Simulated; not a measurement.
## PdSb (rocksalt structure)

Method: PBE, scalar-relativistic; no spin polarisation; PAW, 420 eV, Γ-centred 12×12×12 mesh, 0.05 eV Gaussian smearing; PAW files: the program's generated set soft_2.

```
CELL_PARAMETERS angstrom
0.00000 2.77670 2.77670
2.77670 0.00000 2.77670
2.77670 2.77670 0.00000
ATOMIC_POSITIONS crystal
Pd 0.50000 0.50000 0.50000
Sb 0.00000 0.00000 0.00000
```

This is a trial structure; measured cells of the compound in the Crystallography Open Database are in space group P63/mmc.

The cell has space group Fm-3m (read at 0.01 Å). In it the stress is 0.03, 0.03, 0.03, 0.00, 0.00, 0.00 GPa and the largest force component 0.000 eV/Å. Each change below starts from this cell, without further relaxation. Stress is in GPa, positive in compression, in the order xx, yy, zz, yz, xz, xy; energies are counted from the cell above and are free energies with the smearing's entropy, which match forces and stress in a metal.

Task: What happens when atom 1 (Pd) is moved by 0.05 Å along y?

Result: The energy changes by 3.3 meV per cell, and the force on it along the shift is -0.133 eV/Å (−F/u = 2.66 eV/Å²). Stress: 0.02, 0.35, 0.02, 0.00, 0.00, 0.00.
```
atom  Fx (eV/Å)      Fy     Fz
 Pd1      0.000  -0.133  0.000
 Sb2      0.000   0.133  0.000
```
In a harmonic crystal the energy would rise by −½F·u = ½ × 2.66 × 0.05² eV = 3.3 meV, which matches.

Task: What happens when atom 2 (Sb) is moved by 0.12 Å along x?

Result: The energy changes by 20.1 meV per cell, and the force on it along the shift is -0.360 eV/Å (−F/u = 3.00 eV/Å²). Stress: 1.85, -0.05, -0.05, 0.00, 0.00, 0.00.
```
atom  Fx (eV/Å)     Fy     Fz
 Pd1      0.360  0.000  0.000
 Sb2     -0.360  0.000  0.000
```
In a harmonic crystal the energy would rise by −½F·u = ½ × 3.00 × 0.12² eV = 21.6 meV, close to the run's value; the rest is anharmonic or numerical.

Task: A single strain component, atoms carried along, gave the stress 1.84, 0.66, 0.66, 0.00, 0.00, 0.00. Which component, and about how large?

Result: An engineering strain of -1 % in xx; the energy changes by 2.4 meV per cell.

Task: What stress follows from an engineering strain of -1 % in yz, atoms carried along?

Result: 0.01, 0.03, 0.03, -0.06, 0.00, 0.00 GPa; the energy changes by -0.1 meV per cell.
The stress changes with the wrong sign for a stable crystal (a clamped-atom constant of about -6.3 GPa), so the cell is unstable against this strain on this mesh; in a metal a finer mesh can change the sign.

Task: All atoms and the cell are disturbed at random:
```xyz
2
Lattice="0.0331 2.6852 2.7736 2.7983 -0.0150 2.8218 2.7789 2.7139 0.0044" Properties=species:S:1:pos:R:3 pbc="T T T"
Pd    2.8582    2.7309    2.8597
Sb   -0.0530   -0.0388   -0.0599
```
Give the energy change, the stress and the forces.

Result: 62.3 meV per cell; stress 2.89, 5.85, 1.99, -0.31, -0.24, -0.17 GPa.
```
atom  Fx (eV/Å)      Fy      Fz
 Pd1     -0.321  -0.372  -0.290
 Sb2      0.321   0.372   0.290
```

Task: All atoms and the cell are disturbed at random:
```
CELL_PARAMETERS angstrom
-0.00705 2.78176 2.72782
2.76602 -0.01013 2.73090
2.76321 2.78203 -0.00732
ATOMIC_POSITIONS crystal
Pd 0.50317 0.50547 0.49667
Sb 0.99683 0.99453 0.00333
```
Give the energy change, the stress and the forces.

Result: 10.9 meV per cell; stress 1.39, 0.47, 3.39, -0.01, -0.02, -0.02 GPa.
| atom | Fx (eV/Å) | Fy | Fz |
| --- | --- | --- | --- |
| Pd1 | -0.033 | 0.003 | -0.184 |
| Sb2 | 0.033 | -0.003 | 0.184 |

Scalar-relativistic only: spin–orbit splittings of the heavy atoms' levels are missing. The cell is a metal with an odd number of electrons, and spin polarisation wasn't tried.

Cost: 7 timed runs behind this (PBE single point; inputs of 2 atoms) took 3 to 27 s of wall time each (median 7.8 s), on 2 threads of Arm Neoverse V2. Launch command: `dft run input.yaml --threads 2 --pin off --max-ram 2662MiB --backend cpu --events-out ev --progress --plain --runs-dir out`. The hosts were shared with other jobs. The program was a development build.
